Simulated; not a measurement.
## Structure relaxation of CaC3

Level of theory: DFT PBE, scalar-relativistic, plane waves, PAW.

CaC3 was placed on the A15 structure type (Pm-3n, No. 223), with Ca in place of Si, C in place of Cr, at a guessed volume.

Input of the last, converged step (default PAW datasets):

```yaml
crystal:
  lattice:
    - [4.4821320252, 0.0, 0.0]
    - [0.0, 4.4821320252, 0.0]
    - [0.0, 0.0, 4.4821320252]
  atoms:
    - { symbol: Ca, position: [0.0, 0.0, 0.0] }
    - { symbol: Ca, position: [0.5, 0.5, 0.5] }
    - { symbol: C, position: [0.0, 0.5, 0.25] }
    - { symbol: C, position: [0.0, 0.5, 0.75] }
    - { symbol: C, position: [0.25, 0.0, 0.5] }
    - { symbol: C, position: [0.75, 0.0, 0.5] }
    - { symbol: C, position: [0.5, 0.75, 0.0] }
    - { symbol: C, position: [0.5, 0.25, 0.0] }
basis:
  ecutwfc: 420
kpoints:
  mp_grid: { grid: [8, 8, 8] }
hamiltonian:
  xc: pbe
scf:
  occupations: { method: gaussian, width: 0.1 }
output:
  forces: true
  stress: true
  eigenvalues: true
relax:
  adjacent_minimum: "off"
  f_tol: 0.01
  max_steps: 80
  cell: { stress_tol: 0.05 }
```

Launched as:

```bash
dft run input.yaml --threads 1 --pin off --max-ram 2560MiB --backend cpu --events-out ev --progress --plain --runs-dir out
```

The run took 13 s on 1 thread of Arm Neoverse V2, with other jobs on the host, peak memory 0.37 GiB.

End of the output:

```
SCF converged after 8 iterations
Free energy (F): -5116.049764 eV
Harris-Foulkes:  -5116.049764 eV  (|F-HF|=9.09e-13)
Internal energy: -5116.025248 eV  (E = F + TS)
E sigma→0 (E₀):  -5116.037506 eV
Entropy (-TS):   -0.024516 eV (-3.064 meV/atom)
Fermi energy:    8.410195 eV
--- Per-component energies (eV) ---
  E_band       = -155.774654
  E_kinetic    = 1027.881726
  E_local      = -1555.838941  (includes V_loc(G=0)·N_el)
  E_nonlocal   = 298.270573
  E_hartree    = 455.799490
  E_xc         = -549.200458
  E_vxc        = -681.631281  (∫ρ·V_xc dr)
  E_paw        = -2302.030590  (= ΣΔE_a)
  E_vpaw       = -156.055710  (= ΣTr[D̂ρ^β])
  E_aug_tail   = -0.000001  (compensation charges beyond the density's cutoff)
  E_ewald      = -2490.907047
  E_smearing   = -0.024516  (= −TS)
  E_closure    =  0.000000  (closes the sum)
  Σ components = -5116.049764   (vs F -5116.049764, Δ=0.00e0)
--- Forces (eV/Å), atoms counted from 1 ---
  atom   1  Ca     0.00000000     0.00000000     0.00000000
  atom   2  Ca     0.00000000     0.00000000     0.00000000
  atom   3  C      0.00000000     0.00000000     0.00000000
  atom   4  C      0.00000000     0.00000000     0.00000000
  atom   5  C      0.00000000     0.00000000     0.00000000
  atom   6  C      0.00000000     0.00000000     0.00000000
  atom   7  C      0.00000000     0.00000000     0.00000000
  atom   8  C      0.00000000     0.00000000     0.00000000
  max |Σ_I F_I| component: 1.94e-16 eV/Å
--- Stress (GPa, compression-positive) ---
        0.009284       0.000000       0.000000
        0.000000       0.009284       0.000000
        0.000000       0.000000       0.009284
  P = ⅓ Tr σ = 0.0093 GPa (0.093 kbar)
--- Relaxed structure (2 steps of the walk, 2 accepted, 1 SCFs on fresh bases) ---
  F+E_penalty+E_count = -5116.04976361 eV   max|allowed force component| = 1.613e-16 eV/Å   (the final SCF, on the basis selected at the relaxed cell)
  cell:  # Å, volume = 90.4427 Å³
    - [4.488741, 0.000000, 0.0]
    - [0.000000, 4.488741, 0.0]
    - [0.000000, 0.0, 4.488741]
  atoms:
    - { symbol: Ca, position: [0.000000, 0.000000, 0.000000] }
    - { symbol: Ca, position: [0.5, 0.5, 0.5] }
    - { symbol: C, position: [0.000000, 0.5, 0.25] }
    - { symbol: C, position: [0.000000, 0.5, 0.750000] }
    - { symbol: C, position: [0.25, 0.000000, 0.5] }
    - { symbol: C, position: [0.750000, 0.000000, 0.5] }
    - { symbol: C, position: [0.5, 0.750000, 0.000000] }
    - { symbol: C, position: [0.5, 0.25, 0.000000] }
```

Absolute energies hang on the potentials; compare differences alone.

The result has space group Pm-3n (No. 223). Ca is coordinated by 12 C at 2.51 Å; C has 2 C at 2.24 Å, 4 Ca at 2.51 Å and 8 C at 2.75 Å.

Against the elements it lies at 2.92 eV/atom. The zero of energy is the elements' standard structures at the same level; no fitted shifts are applied.

The k mesh leaves about 4 meV/atom of noise in metals.

Symmetry constrained the relaxation, so the result can be a saddle point.